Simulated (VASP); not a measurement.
# InP (P6_3mc) in VASP: notebook

The runs below take InP through relaxation of cell and atoms, electrostatic potential, with LDA.

Everything below comes from runs of VASP 6.6.1. Logs are shortened: lines on timing, memory, paths and dates and some standing lists are left out, and cuts for length are marked.

## Step 1: Starting point

It takes space group P6_3mc (No. 186, hexagonal). Conventional cell: a = 4.150 Å, b = 4.150 Å, c = 6.800 Å, α = 90.00°, β = 90.00°, γ = 120.00°. Around In (site symmetry 3m) lie 4 P at 2.54 to 2.56 Å. P (site symmetry 3m) is surrounded by 4 In at 2.54 to 2.56 Å.

The cell was built by a generator and needn't be a form met in nature.

## Step 2: Relaxation of cell and atoms, LDA

INCAR

```
PREC = Accurate ; ENCUT = 600
EDIFF = 1E-7 ; ISMEAR = 0
SIGMA = 0.02 ; LREAL = False
LASPH = True ; NELM = 120
ALGO = Normal ; ISIF = 3
LWAVE = False ; LCHARG = False
IBRION = 2 ; NSW = 40
EDIFFG = -0.005
```

KPOINTS

```
Automatic mesh
0
Gamma
  10 10 6
```

POSCAR

```
InP
1.0
    4.1500000000      0.0000000000      0.0000000000
   -2.0750000000      3.5940054300      0.0000000000
    0.0000000000      0.0000000000      6.8000000000
In P
2 2
Direct
    0.3333333300      0.6666666700      0.0000000000
    0.6666666700      0.3333333300      0.5000000000
    0.3333333300      0.6666666700      0.3770000000
    0.6666666700      0.3333333300      0.8770000000
```

Potentials or basis: VASP PAW LDA potentials, release 64 (In_d, P).

Started as:

```console
$ cat potpaw_LDA.64/In_d/POTCAR potpaw_LDA.64/P/POTCAR > POTCAR
$ mpirun -np 1 vasp_std > vasp.out
```

OUTCAR:

```text
PREC = Accurate
   ENCUT = 600
   EDIFF = 1E-7
   ISMEAR = 0
   LREAL = False
   LASPH = True
   NELM = 120
   ISIF = 3
   IBRION = 2
   NSW = 40
   EDIFFG = -0.005

 ion  position               nearest neighbor table
   1  0.333  0.667  0.000-   4 2.54   4 2.54   4 2.54   3 2.56
   2  0.667  0.333  0.500-   3 2.54   3 2.54   3 2.54   4 2.56
   3  0.333  0.667  0.377-   2 2.54   2 2.54   2 2.54   1 2.56
   4  0.667  0.333  0.877-   1 2.54   1 2.54   1 2.54   2 2.56

  LATTYP: Found a hexagonal cell.
 ALAT       =     4.1500000000
 C/A-ratio  =     1.6385542169

  Lattice vectors:

 A1 = (   4.1500000000,   0.0000000000,   0.0000000000)
 A2 = (  -2.0750000000,   3.5940054300,   0.0000000000)
 A3 = (   0.0000000000,   0.0000000000,   6.8000000000)

Analysis of symmetry for initial positions (statically):
=====================================================================
 Subroutine PRICEL returns:
 Original cell was already a primitive cell.

 Routine SETGRP: Setting up the symmetry group for a
 hexagonal supercell.

 Subroutine GETGRP returns: Found 12 space group operations
 (whereof  6 operations were pure point group operations)
 out of a pool of 24 trial point group operations.

The static configuration has the point symmetry C_3v.
 The point group associated with its full space group is C_6v.

Analysis of symmetry for dynamics (positions and initial velocities):
=====================================================================
 Subroutine PRICEL returns:
 Original cell was already a primitive cell.

 Routine SETGRP: Setting up the symmetry group for a
 hexagonal supercell.

 Subroutine GETGRP returns: Found 12 space group operations
 (whereof  6 operations were pure point group operations)
 out of a pool of 24 trial point group operations.

The dynamic configuration has the point symmetry C_3v.
 The point group associated with its full space group is C_6v.

 Subroutine INISYM returns: Found 12 space group operations
 (whereof  6 operations are pure point group operations),
 and found     1 'primitive' translations

----------------------------------------------------------------------------------------

                                     Primitive cell

  volume of cell :     101.4228

  direct lattice vectors                    reciprocal lattice vectors
     4.150000000  0.000000000  0.000000000     0.240963855  0.139120547  0.000000000
    -2.075000000  3.594005430  0.000000000     0.000000000  0.278241093  0.000000000
     0.000000000  0.000000000  6.800000000     0.000000000  0.000000000  0.147058824

  length of vectors
     4.150000000  4.150000004  6.800000000     0.278241094  0.278241093  0.147058824

  position of ions in fractional coordinates (direct lattice)
     0.333333330  0.666666670  0.000000000
     0.666666670  0.333333330  0.500000000
     0.333333330  0.666666670  0.377000000
     0.666666670  0.333333330  0.877000000

  ion indices of the primitive-cell ions
   primitive index   ion index
                 1           1
                 2           2
                 3           3
                 4           4

----------------------------------------------------------------------------------------

 KPOINTS: Automatic mesh

Automatic generation of k-mesh.
 Grid dimensions read from file:
 generate k-points for:   10   10    6

 Generating k-lattice:

  Cartesian coordinates                     Fractional coordinates (reciprocal lattice)
     0.024096386  0.013912055  0.000000000     0.100000000  0.000000000  0.000000000
     0.000000000  0.027824109  0.000000000     0.000000000  0.100000000  0.000000000
     0.000000000  0.000000000  0.024509804     0.000000000  0.000000000  0.166666667

  Length of vectors
     0.027824109  0.027824109  0.024509804

  Shift w.r.t. Gamma in fractional coordinates (k-lattice)
     0.000000000  0.000000000  0.000000000

 Subroutine IBZKPT returns following result:
 ===========================================

 Found     56 irreducible k-points:

 Following reciprocal coordinates:
            Coordinates               Weight
  0.000000  0.000000  0.000000      1.000000
  0.100000 -0.000000  0.000000      6.000000
  0.200000 -0.000000  0.000000      6.000000
  0.300000 -0.000000  0.000000      6.000000
  0.400000 -0.000000  0.000000      6.000000
  0.500000 -0.000000  0.000000      3.000000
[... 16 lines left out ...]
  0.300000  0.100000  0.166667     24.000000
  0.400000  0.100000  0.166667     24.000000
 [... further k-points ...]
   k-points           NKPTS =     56   k-points in BZ     NKDIM =     56   number of bands    NBANDS=     22
   number of dos      NEDOS =    301   number of ions     NIONS =      4
   total plane-waves  NPLWV =  69984
   dimension x,y,z NGX =    36 NGY =   36 NGZ =   54
   dimension x,y,z NGXF=    72 NGYF=   72 NGZF=  108
   ions per type =               2   2
   NGX,Y,Z   is equivalent  to a cutoff of  14.42, 14.42, 13.20 a.u.
   NGXF,Y,Z  is equivalent  to a cutoff of  28.84, 28.84, 26.40 a.u.
 SYSTEM =  unknown system
   PREC   = accura    normal or accurate (medium, high low for compatibility)
   ISTART =      0    job   : 0-new  1-cont  2-samecut
   ICHARG =      2    charge: 1-file 2-atom 10-const
   ISPIN  =      1    spin polarized calculation?
   LNONCOLLINEAR =      F non collinear calculations
   LSORBIT =      F    spin-orbit coupling
   LASPH  =      T    aspherical Exc in radial PAW
   ENCUT  =  600.0 eV  44.10 Ry    6.64 a.u.   8.29  8.29 13.58*2*pi/ulx,y,z
   NELM   =    120;   NELMIN=  2; NELMDL= -5     # of ELM steps
   EDIFF  = 0.1E-06   stopping-criterion for ELM
   LREAL  =      F    real-space projection
   EDIFFG = -.5E-02   stopping-criterion for IOM
   NSW    =     40    number of steps for IOM
   IBRION =      2    ionic relax: 0-MD 1-quasi-New 2-CG
   NFREE  =      1    steps in history (QN), initial steepest desc. (CG)
   ISIF   =      3    stress and relaxation
   ISYM   =      2    0-nonsym 1-usesym 2-fastsym
   POTIM  = 0.5000    time-step for ionic-motion
   TEBEG  =    0.0;   TEEND  =   0.0 temperature during run
   PSTRESS=    0.0 pullay stress
   NELECT =      36.0000    total number of electrons
   NUPDOWN=      -1.0000    fix difference up-down
   EMIN   =  10.00;   EMAX   =-10.00  energy-range for DOS
   EFERMI =   0.00;   METHOD = LEGACY
   ISMEAR =     0;   SIGMA  =   0.02  broadening in eV -4-tet -1-fermi 0-gaus
   EFERMI_NEDOS =   21; number of points for ismear=-14 and -15
   IALGO  =     38    algorithm
   IMIX   =      4    mixing-type and parameters
     AMIX     =   0.40;   BMIX     =  1.00
     AMIX_MAG =   1.60;   BMIX_MAG =  1.00
  volume/ion in A,a.u.               =      25.36       171.11
  Fermi-wavevector in a.u.,A,eV,Ry     =   1.159125  2.190429 18.280402  1.343572
  Thomas-Fermi vector in A             =   2.295721
   LORBIT       =      0    0 simple, 1 ext, 2 COOP (PROOUT), +10 PAW based schemes
   GGA     = CA    functional components
   LHFCALC =     F    Hartree Fock is set to
   AEXX    =    0.0000 exact exchange contribution
   IVDW    =     0    specifies the selected vdW correction
   LEPSILON=     F    determine dielectric tensor
   LRPA    =     F    only Hartree local field effects (RPA)
 conjugate gradient relaxation of ions
 non-spin polarized calculation
 Gauss-broadening in eV      SIGMA  =   0.02
  energy-cutoff  :      600.00
  volume of cell :      101.42
 maximum number of plane-waves:      3405
 NGX is ok and might be reduce to    36
   NGX = 17   NGY = 17   NGZ = 27

--------------------------------------- Ionic step        1  -------------------------------------------

 number of electron      36.0000001 magnetization

 Free energy of the ion-electron system (eV)
  ---------------------------------------------------
  ext. energy  EPLUGINS =         0.00000000
  ---------------------------------------------------
  free energy    TOTEN  =       -19.31299216 eV

  energy without entropy =      -19.31299216  energy(sigma->0) =      -19.31299216

------------------------ aborting loop because EDIFF is reached ----------------------------------------

  FORCE on cell =-STRESS in cart. coord.  units (eV):
  Direction    XX          YY          ZZ          XY          YZ          ZX
  --------------------------------------------------------------------------------------
  -------------------------------------------------------------------------------------
  Total       -0.9679374     -0.9679374     -1.1901098      0.0000000      0.0000000      0.0000000
  in kB      -15.2905146    -15.2905146    -18.8001739      0.0000000      0.0000000      0.0000000
  external PRESSURE =     -16.4604010 kB  Pullay stress =       0.0000000 kB
[... 213 lines left out ...]
  energy  without entropy=      -19.3276952581  energy(sigma->0) =      -19.32769526

--------------------------------------- Ionic step        7  -------------------------------------------

 number of electron      35.9999995 magnetization

 Free energy of the ion-electron system (eV)
  ---------------------------------------------------
  ext. energy  EPLUGINS =         0.00000000
  ---------------------------------------------------
  free energy    TOTEN  =       -19.32772242 eV

  energy without entropy =      -19.32772242  energy(sigma->0) =      -19.32772242

 E-fermi :   5.3814     XC(G=0):  -9.6805

 val. band max:        5.2487593103   @ k =   0.0000   0.0000   0.0000
 cond. band min:       5.9147105099   @ k =   0.0000   0.0000   0.0000
 fundamental gap:      0.6659511996
 Fermi energy:         5.3813711831

 k-point     1 :       0.0000    0.0000    0.0000
  band No.  band energies     occupation
      1      -9.1533      2.00000
      2      -9.0240      2.00000
      3      -9.0161      2.00000
      4      -9.0161      2.00000
      5      -8.9920      2.00000
      6      -8.9920      2.00000
[... 574 lines left out ...]
      6      -8.9295      2.00000
[... 14 lines left out ...]
     21       9.0289      0.00000
     22       9.7100      0.00000

 [... further k-points ...]

------------------------ aborting loop because EDIFF is reached ----------------------------------------

  FORCE on cell =-STRESS in cart. coord.  units (eV):
  Direction    XX          YY          ZZ          XY          YZ          ZX
  --------------------------------------------------------------------------------------
  -------------------------------------------------------------------------------------
  Total       -0.0016218     -0.0016218      0.0026288      0.0000000      0.0000000      0.0000000
  in kB       -0.0262621     -0.0262621      0.0425676      0.0000000      0.0000000      0.0000000
  external PRESSURE =      -0.0033189 kB  Pullay stress =       0.0000000 kB
[... 19 lines left out ...]
  FREE ENERGIE OF THE ION-ELECTRON SYSTEM (eV)
  ---------------------------------------------------
  free  energy   TOTEN  =       -19.3277224207 eV

  energy  without entropy=      -19.3277224207  energy(sigma->0) =      -19.32772242

 reached required accuracy - stopping structural energy minimisation
```

Wall time 5.4 min (1 thread of AMD EPYC 9R45 (Zen 5), shared host); peak memory 0.27 GiB.

Results:

```
Free energy                            : -19.3277 eV
Relaxed volume                         : 24.74 Å³/atom
Relaxed cell                           : a = 4.112 Å, b = 4.112 Å, c = 6.756 Å, α = 90.00°, β = 90.00°, γ = 120.00°
Space group after relaxing (to 0.05 Å) : P6_3mc (No. 186)
Energy gained by relaxing              : 3.7 meV/atom
Ionic steps                            : 7
Pressure after relaxing                : 0.0 GPa
Band gap on the k mesh                 : 0.67 eV, direct
```

Step by step:
```
step  energy change (eV)  largest force (eV/Å)  pressure (GPa)  volume (Å³)
   1              0.0000                0.1043           -1.65       101.42
   2             -0.0102                0.0140            0.98        97.65
   3             -0.0141                0.0480            0.03        98.91
   4             -0.0144                0.0221            0.01        98.94
   5             -0.0146                0.0132           -0.02        98.97
   6             -0.0147                0.0047            0.01        98.93
   7             -0.0147                0.0014            0.00        98.94
```

Final structure:
```
In P
1.0
     4.11227    0.00000    0.00000
    -2.05614    3.56133    0.00000
     0.00000    0.00000    6.75603
In P
2 2
Direct
  0.33333 0.66667 0.00133
  0.66667 0.33333 0.50133
  0.33333 0.66667 0.37567
  0.66667 0.33333 0.87567
```

Caveat: spin-orbit coupling is left out, which moves the levels of the heavy elements.

## Step 3: Electrostatic potential, LDA

This run uses another cell than the first one, of 24.74 Å³/atom, 0.976 times its volume.

INCAR

```
SYSTEM = InP
PREC = Accurate ; ENCUT = 520
EDIFF = 1E-7 ; ISMEAR = 0
SIGMA = 0.02 ; LREAL = .FALSE.
LASPH = .TRUE. ; NELM = 80
ALGO = Normal ; ISIF = 2
LWAVE = .FALSE. ; LCHARG = .TRUE.
LVHAR = .TRUE.
```

KPOINTS

```
regular mesh
0
G
  10 10 6
  0 0 0
```

POSCAR

```
InP                                     
1.0
    4.1122729999      0.0000000000      0.0000000000
   -2.0561365000      3.5613328894      0.0000000000
    0.0000000000      0.0000000000      6.7560326536
  In              P             
     2     2
Direct
     0.3333333300000021    0.6666666699999979    0.0013296507768117
     0.6666666699999979    0.3333333300000021    0.5013296507768118
     0.3333333300000021    0.6666666699999979    0.3756703492231906
     0.6666666699999979    0.3333333300000021    0.8756703492231906
```

Potentials or basis: VASP PAW LDA potentials, release 64 (In_d, P).

Started as:

```console
$ cat potpaw_LDA.64/In_d/POTCAR potpaw_LDA.64/P/POTCAR > POTCAR
$ mpirun -np 1 vasp_std > vasp.out
```

OUTCAR:

```text
SYSTEM = InP
   PREC = Accurate
   ENCUT = 520
   EDIFF = 1E-7
   ISMEAR = 0
   LREAL = .FALSE.
   LASPH = .TRUE.
   NELM = 80
   ISIF = 2

 ion  position               nearest neighbor table
   1  0.333  0.667  0.001-   4 2.52   4 2.52   4 2.52   3 2.53
   2  0.667  0.333  0.501-   3 2.52   3 2.52   3 2.52   4 2.53
   3  0.333  0.667  0.376-   2 2.52   2 2.52   2 2.52   1 2.53
   4  0.667  0.333  0.876-   1 2.52   1 2.52   1 2.52   2 2.53

  LATTYP: Found a hexagonal cell.
 ALAT       =     4.1122729999
 C/A-ratio  =     1.6428949765

[... 801 lines left out ...]
  --------------------------------------------------------------------------------------
  -------------------------------------------------------------------------------------
  Total       -0.0271946     -0.0271946     -0.0242273      0.0000000      0.0000000      0.0000000
  in kB       -0.4403591     -0.4403591     -0.3923097      0.0000000      0.0000000      0.0000000
  external PRESSURE =      -0.4243426 kB  Pullay stress =       0.0000000 kB

 VOLUME and BASIS-vectors are now :
 -----------------------------------------------------------------------------
  energy-cutoff  :      520.00
  volume of cell :       98.94
      direct lattice vectors                 reciprocal lattice vectors
     4.112273000  0.000000000  0.000000000     0.243174517  0.140396873  0.000000000
    -2.056136500  3.561332889  0.000000000     0.000000000  0.280793745  0.000000000
     0.000000000  0.000000000  6.756032654     0.000000000  0.000000000  0.148015862

 POSITION                                       TOTAL-FORCE (eV/Angst)
 -----------------------------------------------------------------------------------
     -0.00000      2.37422      0.00898         0.000000     -0.000000     -0.001168
      2.05614      1.18711      3.38700        -0.000000      0.000000     -0.001168
     -0.00000      2.37422      2.53804        -0.000000      0.000000      0.001168
      2.05614      1.18711      5.91606         0.000000      0.000000      0.001168
 -----------------------------------------------------------------------------------
    total drift:                               -0.000011      0.000006      0.000715

  FREE ENERGIE OF THE ION-ELECTRON SYSTEM (eV)
  ---------------------------------------------------
  free  energy   TOTEN  =       -19.3271784091 eV

  energy  without entropy=      -19.3271784091  energy(sigma->0) =      -19.32717841
```

OSZICAR:

```text
N       E                     dE             d eps       ncg     rms          rms(c)
DAV:   1     0.299785260714E+03    0.29979E+03   -0.17232E+04  2470   0.191E+03
DAV:   2     0.109791515784E+02   -0.28881E+03   -0.28409E+03  2488   0.430E+02
DAV:   3    -0.189873304004E+02   -0.29966E+02   -0.29523E+02  3080   0.154E+02
DAV:   4    -0.201628641425E+02   -0.11755E+01   -0.11729E+01  2996   0.327E+01
DAV:   5    -0.202201661089E+02   -0.57302E-01   -0.57296E-01  3700   0.653E+00    0.869E+00
DAV:   6    -0.194172498647E+02    0.80292E+00   -0.18171E+00  3410   0.187E+01    0.491E+00
DAV:   7    -0.193404484229E+02    0.76801E-01   -0.64888E-01  3900   0.526E+00    0.153E+00
DAV:   8    -0.193285009152E+02    0.11948E-01   -0.89459E-02  3770   0.354E+00    0.729E-01
DAV:   9    -0.193276456632E+02    0.85525E-03   -0.15636E-02  3444   0.200E+00    0.228E-01
DAV:  10    -0.193271675864E+02    0.47808E-03   -0.19927E-03  3898   0.674E-01    0.103E-01
DAV:  11    -0.193271812711E+02   -0.13685E-04   -0.37418E-04  3870   0.171E-01    0.116E-01
DAV:  12    -0.193271817093E+02   -0.43820E-06   -0.61075E-05  3824   0.574E-02    0.240E-02
DAV:  13    -0.193271787392E+02    0.29700E-05   -0.10292E-05  3738   0.354E-02    0.176E-02
DAV:  14    -0.193271784190E+02    0.32028E-06   -0.42147E-06  2840   0.108E-02    0.553E-03
DAV:  15    -0.193271784091E+02    0.98348E-08   -0.27030E-07  2674   0.548E-03
   1 F= -.19327178E+02 E0= -.19327178E+02  d E =-.209608E-23
```

Run time: 52 s. Hardware: 1 thread of AMD EPYC 9R45 (Zen 5), shared host; peak memory 0.21 GiB.

Results:

```
Free energy            : -19.3272 eV
Pressure               : 0.0 GPa
Band gap on the k mesh : 0.67 eV, direct
```

Caveat: spin-orbit coupling is left out, which moves the levels of the heavy elements.
